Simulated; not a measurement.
Lattice vibrations of P at Γ

Computed with an electronic-structure code, DFT PBE, scalar-relativistic, plane waves, PAW. Plane waves to 420 eV; Γ-centred k mesh 18×18×18; Fermi-Dirac smearing of 0.15 eV. No spin polarisation. Phonons by linear response, acoustic sum rule imposed.

The cell, relaxed at this level:
```
CELL_PARAMETERS angstrom
1.73770 1.00326 3.07387
-1.73770 1.00326 3.07387
0.00000 -2.00653 3.07387
ATOMIC_POSITIONS crystal
P 0.22953 0.22953 0.22953
P 0.77047 0.77047 0.77047
```

The structure comes from a generated guess, relaxed at this level; another structure or a mixture of phases may lie lower. In a metal, frequencies depend on the k mesh and the smearing, soft modes most. This form isn't the element's ground state: it lies 43 meV/atom above the standard structure at this level. No dispersion correction is applied, so modes and constants that involve weak contacts between layers, chains or molecules come out too soft.

Optical modes at Γ:
| frequency (meV) | degeneracy |
| --- | --- |
| 32.6 | 2 |
| 46.2 | 1 |

All 3 optical modes at Γ are real: no displacement of atoms at fixed cell lowers the energy to second order. Strains and modes at other wave vectors aren't tested by this run.

Timing: the PBE phonon run behind this needed 2.2 min on one thread of Arm Neoverse V1, with a peak memory of 1.5 GiB. Command: `dft run input.yaml --threads 1 --pin off --max-ram 2560MiB --backend cpu --events-out ev --progress --plain --runs-dir out`. The host was shared with other jobs. The program was a development build.
